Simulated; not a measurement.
# MgSe: a single-point run

Aim: a sound single-point run of MgSe. The structure is shown as the input types it. The cell is built on a prototype (CsCl type) and needn't be the phase found in nature.

Method: density functional or hybrid calculation with the settings of its input, plane waves (as first typed).

10 further runs of the same task are left out: 2 for a known fault of the program, 8 that didn't finish.

### 1 Starting point

The structure is cubic, space group Pm-3m (No. 221). The conventional cell has a = 3.430 Å, b = 3.430 Å, c = 3.430 Å, α = 90.00°, β = 90.00°, γ = 90.00°. Around Mg (site symmetry m-3m) lie 8 Se at 2.97 Å. Se (site symmetry m-3m) is surrounded by 8 Mg at 2.97 Å.

Structure file:

```
CELL_PARAMETERS angstrom
3.42987 0.00000 0.00000
0.00000 3.42987 0.00000
0.00000 0.00000 3.42987
ATOMIC_POSITIONS crystal
Mg 0.00000 0.00000 0.00000
Se 0.50000 0.50000 0.50000
```

### 2 Input and run

File input.yaml:

```yaml
crystal:
  lattice:
    - [3.4298717637, 0.0, 0.0]
    - [0.0, 3.4298717637, 0.0]
    - [0.0, 0.0, 3.4298717637]
  atoms:
    - { symbol: Mg, position: [0.0, 0.0, 0.0] }
    - { symbol: Se, position: [0.5, 0.5, 0.5] }
kpoints:
  mp_grid: { grid: [6, 6, 6] }
hamiltonian:
  xc: pbesol
scf:
  occupations: { method: cold, width: 1.5 }
  n_extra_bands: 4
output:
  forces: true
  stress: true
  eigenvalues: true
```

Run with:

```
$ dft run input.yaml --threads 4 --pin off --max-ram 3686MiB --backend cpu --events-out ev --progress --plain --runs-dir out
```

Q: Will this input give a usable result? If not, why, and what should change?

The program finished normally. That alone doesn't make the input a sound one.

In the input, scf.occupations.method is cold; scf.occupations.width is 1.5. Occupations are smeared over electronvolts, wider than many features of the bands.

The test: set scf.occupations.method to fermi_dirac and scf.occupations.width to 0.02.

Of two timed runs behind this (inputs of 2 atoms), the shorter needed 2.1 s of wall time and the longer 2.3 s, on 4 threads (processor not recorded). Of these: PBEsol single point, 2.3 s. The program was a development build.
